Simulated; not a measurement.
All numbers below come from an electronic-structure code, DFT PBE, scalar-relativistic, plane waves, PAW. All cells share a 420 eV cutoff and Γ-centred k meshes spaced about 0.3 Å⁻¹ or finer (0.25 for metals, 2π included). No spin polarisation.

Relaxed forms of Rb3Sr2P3:

Cell 1. Space group R3m (No. 160), trigonal, a = 5.165 Å, c = 37.177 Å. Around Rb on its first site lie 3 P at 3.29 Å, 1 P at 3.83 Å, 3 Sr at 3.99 Å and 3 Rb at 4.01 Å; Rb on its second site has 3 P at 3.25 Å, 3 Sr at 3.56 Å, 1 P at 3.76 Å, 3 Sr at 3.89 Å and 3 P at 4.05 Å; Sr on its first site is surrounded by 4 P at 3.09–3.24 Å, 3 Rb at 3.56 Å and 3 Rb at 3.98 Å; P on its first site has 4 Sr at 3.21–3.24 Å, 3 Rb at 3.25 Å, 1 Rb at 3.83 Å and 3 P at 3.86 Å; 4 more sites not described.

Cell 2. Space group Cm (No. 8), monoclinic, a = 10.553 Å, b = 5.214 Å, c = 9.921 Å, β = 101.8°. Rb on its first site is surrounded by 2 P at 3.30 Å, 1 Sr at 3.50 Å, 3 P at 3.56–3.61 Å and 3 Rb at 3.58–3.64 Å; Rb on its second site has 6 P at 3.40–3.66 Å, 2 Sr at 3.42 Å, 4 Sr at 3.63–3.79 Å, 1 Rb at 4.17 Å and 1 P at 4.32 Å; around Sr on its first site lie 3 P at 2.94–3.11 Å, 1 P at 3.62 Å, 3 Rb at 3.64–3.79 Å and 3 Rb at 4.01–4.15 Å; around P on its first site lie 1 P at 2.30 Å, 3 Sr at 2.94–3.05 Å, 3 Rb at 3.30–3.40 Å, 1 Rb at 3.62 Å and 1 Sr at 3.70 Å; 4 more sites not described.

Task: Order them by Kohn–Sham gap, widest first, and say which is lowest in energy.

Result: Gaps on the mesh: 0.52 eV for cell 2, none for cell 1. Lowest in energy is cell 2; cell 1 lies 181 meV/atom higher. The lowest form also has the widest gap. Counting P atoms around Rb and Sr (those within 1.25 times the shortest such distance or 1.15 times the sum of covalent radii; a plus sign parts nearer from farther groups; a slash parts the counts of unlike sites): cell 1 (R3m, 35.8 Å³/atom) has Rb 3/3+1/3+4, Sr 4/6; cell 2 (Cm, 33.4 Å³/atom) has Rb 5/6, Sr 3+1/5+1 and P–P pairs (shortest 2.30 Å).

Gaps are read on each cell's k mesh and can be smaller between its points; Kohn–Sham gaps at this level usually fall short of measured ones, and a small gap can close altogether. With atoms moved at random, cell 1 (by 181 meV/atom) fell into a lower structure and cell 2 came back. Some types were kept out of the candidates beforehand, so the set may lack a known form.

Wall times, where recorded: PBE cell relaxation (2 runs, 8 atoms), 75 to 94 s each on 1 to 4 threads; PBE phonon run, 25 min on 3 threads. They ran on Arm Neoverse V1. Launch command of the longest: `dft run input.yaml --threads 3 --pin off --max-ram 7680MiB --backend cpu --events-out ev --progress --plain --runs-dir out`. Each time covers all that its run computed. The hosts were shared, and the program was a development build.
